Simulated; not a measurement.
# Copper, fcc under r²SCAN: testing the plane-wave cutoff

How high must the plane-wave cutoff be for energy and pressure to settle? The geometry was relaxed under r²SCAN beforehand and stays fixed; 9 values are run, from 150 to 800 eV. Wanted are the values from which on the energy stays within 10 and 1 meV/atom, and the pressure within 0.5 GPa, of the last run. Within the series other settings stay, but some runs also write fields, which adds to their time. Spin polarisation is left out.

Program: an electronic-structure code. Level of theory: DFT r²SCAN, plane waves with PAW, scalar-relativistic. These are calculated values, not measurements.

## Step 1: Starting point

It takes space group Fm-3m (No. 225, cubic). Conventional cell: a = 3.576 Å, b = 3.576 Å, c = 3.576 Å, α = 90.00°, β = 90.00°, γ = 90.00°. Cu (site symmetry m-3m) is surrounded by 12 Cu at 2.53 Å.

As a file:

```
CELL_PARAMETERS angstrom
0.00000 1.78813 1.78813
1.78813 0.00000 1.78813
1.78813 1.78813 0.00000
ATOMIC_POSITIONS crystal
Cu 0.00000 0.00000 0.00000
```

## Step 2: A run at the usual settings, for scale

Input file input.yaml:

```yaml
crystal:
  lattice:
    - [0.0, 1.7881324402, 1.7881324402]
    - [1.7881324402, 0.0, 1.7881324402]
    - [1.7881324402, 1.7881324402, 0.0]
  atoms:
    - { symbol: Cu, position: [0.0, 0.0, 0.0] }
hamiltonian:
  xc: r2scan
  pseudopotentials:
    kind: paw
    paw:
      Cu: "pseudopotentials/Cu.paw"
basis:
  ecutwfc: 500
  fft_grid_basis: typed
kpoints:
  mp_grid: { grid: [25, 25, 25], shift: [0, 0, 0] }
magnetization:
  spin_polarized: false
scf:
  occupations: { method: fermi_dirac, width: 0.1 }
  lower_state_search: "off"
output:
  stress: true
```

Launch:

```bash
> dft run input.yaml --threads 2 --pin off --max-ram 5120MiB --backend cpu --events-out ev --progress --plain --runs-dir out
```

## Step 3: Cutoff 150 eV

The run at 150 eV.

input.yaml, as its differences from that of step 2:

```diff
@@ -14,6 +14,6 @@
 basis:
-  ecutwfc: 500
+  ecutwfc: 150
   fft_grid_basis: typed
 kpoints:
-  mp_grid: { grid: [25, 25, 25], shift: [0, 0, 0] }
+  mp_grid: { grid: [15, 15, 15], shift: [0, 0, 0] }
 magnetization:
```

## Step 4: Cutoff 200 eV

The run at 200 eV.

input.yaml, as its differences from that of step 3:

```diff
@@ -14,3 +14,3 @@
 basis:
-  ecutwfc: 150
+  ecutwfc: 200
   fft_grid_basis: typed
```

## Step 5: Cutoff 250 eV

The run at 250 eV.

input.yaml, as its differences from that of step 4:

```diff
@@ -14,3 +14,3 @@
 basis:
-  ecutwfc: 200
+  ecutwfc: 250
   fft_grid_basis: typed
@@ -25 +25,5 @@
   stress: true
+  write_density: true
+  write_potential: true
+  elf: true
+  volumetric_format: npy
```

## Step 6: Cutoff 300 eV

The run at 300 eV.

input.yaml, as its differences from that of step 5:

```diff
@@ -14,3 +14,3 @@
 basis:
-  ecutwfc: 250
+  ecutwfc: 300
   fft_grid_basis: typed
```

## Step 7: Cutoff 350 eV

The run at 350 eV.

input.yaml, as its differences from that of step 6:

```diff
@@ -14,3 +14,3 @@
 basis:
-  ecutwfc: 300
+  ecutwfc: 350
   fft_grid_basis: typed
@@ -25,5 +25 @@
   stress: true
-  write_density: true
-  write_potential: true
-  elf: true
-  volumetric_format: npy
```

## Step 8: Cutoff 420 eV

The run at 420 eV.

input.yaml, as its differences from that of step 7:

```diff
@@ -14,3 +14,3 @@
 basis:
-  ecutwfc: 350
+  ecutwfc: 420
   fft_grid_basis: typed
```

## Step 9: Cutoff 500 eV

The run at 500 eV.

input.yaml, as its differences from that of step 8:

```diff
@@ -14,3 +14,3 @@
 basis:
-  ecutwfc: 420
+  ecutwfc: 500
   fft_grid_basis: typed
```

## Step 10: Cutoff 600 eV

The run at 600 eV.

input.yaml, as its differences from that of step 9:

```diff
@@ -14,3 +14,3 @@
 basis:
-  ecutwfc: 500
+  ecutwfc: 600
   fft_grid_basis: typed
@@ -25 +25,5 @@
   stress: true
+  write_density: true
+  write_potential: true
+  elf: true
+  volumetric_format: npy
```

## Step 11: Cutoff 800 eV

The run at 800 eV.

input.yaml, as its differences from that of step 10:

```diff
@@ -14,3 +14,3 @@
 basis:
-  ecutwfc: 600
+  ecutwfc: 800
   fft_grid_basis: typed
```

(Steps that only read results are left out.)

What does the calculation give?

As calculated:

```
                                                                      quantity                                value
                                   E(σ → 0) stays within 10 meV/atom of 800 eV                       from 420 eV on
                                              E(σ → 0) stays within 1 meV/atom                       from 500 eV on
                                                 pressure stays within 0.5 GPa                       from 350 eV on
                                                            pressure at 800 eV                            -0.03 GPa
                                               CPU time, dearest over cheapest                                  4.6
run at the usual settings (mesh 25×25×25 against the series' 15×15×15, 500 eV)  +1.1 meV/atom from 800 eV, 0.06 GPa
```

The far end, 150 eV, lies +91089 meV/atom and +108.6 GPa from the yardstick. Each step up in cutoff lowers the energy. Total energies within 1 meV/atom need 500 eV; differences between like structures often settle sooner. The cell taken over is 3 % smaller than the measured one (11.81 Å³/atom, COD).

Cost: 10 timed runs behind this needed 0.7 to 4.3 s of wall time each (median 1.2 s), on 2 threads of Arm Neoverse V2. The hosts were shared with other jobs. The program was a development build.
